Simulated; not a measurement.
Runs of the program on Ta2S. The structure is tetragonal, space group P4/mmm (No. 123). Conventional cell: a = 2.805 Å, b = 2.805 Å, c = 7.534 Å, α = 90.00°, β = 90.00°, γ = 90.00°. Ta (site symmetry 4mm) has 1 S at 2.37 Å as nearest neighbours. Around S (site symmetry 4/mmm) lie 2 Ta at 2.37 Å. The cell was built by a generator and needn't be a form met in nature.

```tsv
task	level	spin	cell	k mesh	points for each segment of the path	gap on the mesh (eV)	pressure (GPa)	relaxed volume (Å³/atom)	largest force (eV/Å)
relaxation of cell and atoms	PBE+D4	off	relaxed	9 × 9 × 4	-	none	0.0	19.35	-
relaxation of cell and atoms	LDA	SOC, no magnetisation	relaxed	7 × 7 × 3	-	none	0.0	18.37	-
band structure	LDA	off	as given	7 × 7 × 3	14	none	-8.7	-	0.12
band structure	LDA	SOC, no magnetisation	as given	7 × 7 × 3	14	none	-8.7	-	0.12
relaxation of cell and atoms	LDA	off	relaxed	7 × 7 × 3	-	none	0.0	(a)	-
```

Alike in all rows: potentials or basis built-in PAW; cutoff (eV) 420; smearing fermi-dirac 0.05 eV.

Task: Estimate the missing entries.

Result: (a) 18.38.

Caveats: the PAW data sets come from PBE, with cores solved anew for the run's functional, which leaves a small shift of forces and pressure (some runs); the plane-wave basis is chosen anew once the cell has moved, so the energies of steps on either side of that aren't comparable (some runs); pairwise dispersion overbinds metals, which lowers pressure and volume (some runs); spin-orbit coupling is left out, which moves the levels of the heavy elements (some runs).

A k mesh can miss the band edges, and rows without SOC leave out spin-orbit coupling on Ta.

A gap of «none» marks a metal or a gap under the smearing width.

Wall times with 3 atoms in the input: LDA band structure, 2.1 s; LDA cell relaxation, 4.8 s; PBE+D4 cell relaxation, 7.6 s; LDA band structure with spin-orbit coupling, 24 s; LDA cell relaxation with spin-orbit coupling, 26 s. They ran on 2 threads of Arm Neoverse V2. Launch command: `dft run input.yaml --threads 2 --pin off --max-ram 5632MiB --backend cpu --events-out ev --progress --plain --runs-dir out`. Each time covers all that its run computed. The hosts were shared with other jobs. The program was a development build.
